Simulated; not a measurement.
# Li2RuBr3: from a guess to a relaxed structure

Level of theory: DFT PBE, scalar-relativistic, plane waves, PAW. Cutoff 420 eV, Gaussian smearing, Γ-centred meshes. Cell and atoms relax first on a coarse mesh, the cell is then made exact in the group found at 0.06 to 0.08 Å, and last on a converged mesh; the steps can't lower the symmetry of their start. Collinear spin, starting moments Ru 1.0 μB.

A trial structure of Li2RuBr3 was built thus: species swapped into a database cell of Hf2SiAs3 (P-4m2, No. 115), with Li on the Hf sites, Ru on the Si sites and Br on the As sites. Its size is a rough estimate.

```
CELL_PARAMETERS angstrom
3.75933 0.00000 0.00000
0.00000 3.75933 0.00000
0.00000 0.00000 8.43163
ATOMIC_POSITIONS crystal
Li 0.50000 0.00000 0.73448
Li 0.00000 0.50000 0.26552
Ru 0.50000 0.50000 0.00000
Br 0.50000 0.00000 0.38616
Br 0.00000 0.50000 0.61384
Br 0.00000 0.00000 0.00000
```

The zero of energy is the elements' standard structures at the same level; no fitted shifts are applied. The references include crystalline Br.

Task: Which structure results?

Result: The symmetry stays P-4m2 (No. 115). The volume per atom grows by 25.4 %, from 19.9 to 24.9 Å³. The shortest distance goes from 2.66 Å (Ru–Br) to 2.62 Å (Ru–Br). The ratio c/a of the conventional cell changes by a factor of 1.30. The end is written in a standard setting, so origin, axes and order of atoms can differ from the start's. Conventional cell: a = 3.711 Å, c = 10.853 Å. Li is surrounded by 5 Br at 2.64–2.65 Å; around Ru lie 4 Br at 2.62 Å; around Br on a site of symmetry 2mm lie 5 Li at 2.64–2.65 Å; Br on a site of symmetry -4m2 is surrounded by 4 Ru at 2.62 Å.

```
Li Ru Br
1.0
     3.71061    0.00000    0.00000
     0.00000    3.71061    0.00000
     0.00000    0.00000   10.85337
Li Ru Br
2 1 3
Direct
  0.50000 0.00000 0.60431
  0.00000 0.50000 0.39569
  0.50000 0.50000 0.00000
  0.50000 0.00000 0.36130
  0.00000 0.50000 0.63870
  0.00000 0.00000 0.00000
```

Task: How does it come out in energy, and is it a metal?

Result:

* Formation energy: −0.55 eV/atom
* Gap on the 8×8×4 mesh of the 6-atom cell: 0 eV (a metal)
* Net moment per atom: 0.39 μB
* Moment by site: Ru 1.8 μB

The last run used collinear spin and Gaussian smearing of 0.10 eV. No dispersion correction is applied, so the spacing and binding between layers, chains or molecules are poorly described. The reference form of Br is held partly by dispersion forces, which this level lacks. The magnetic state reached may not be the lowest. A structure relaxed within its symmetry needn't be a true minimum. Another cell of the same search, in P-3m1, lies 49 meV/atom lower, so this cell isn't the stable form at this level. Site moments count only spheres around the atoms; the net moment includes the space between them.

Timing: 3 of the runs behind this (PBE cell relaxation; inputs of 6 atoms) took 35 to 84 s of wall time each, on one thread of AMD EPYC 9R45 (Zen 5). Launch command: `dft run input.yaml --threads 1 --pin off --max-ram 2560MiB --backend cpu --events-out ev --progress --plain --runs-dir out`. The hosts were shared with other jobs. The program was a development build.
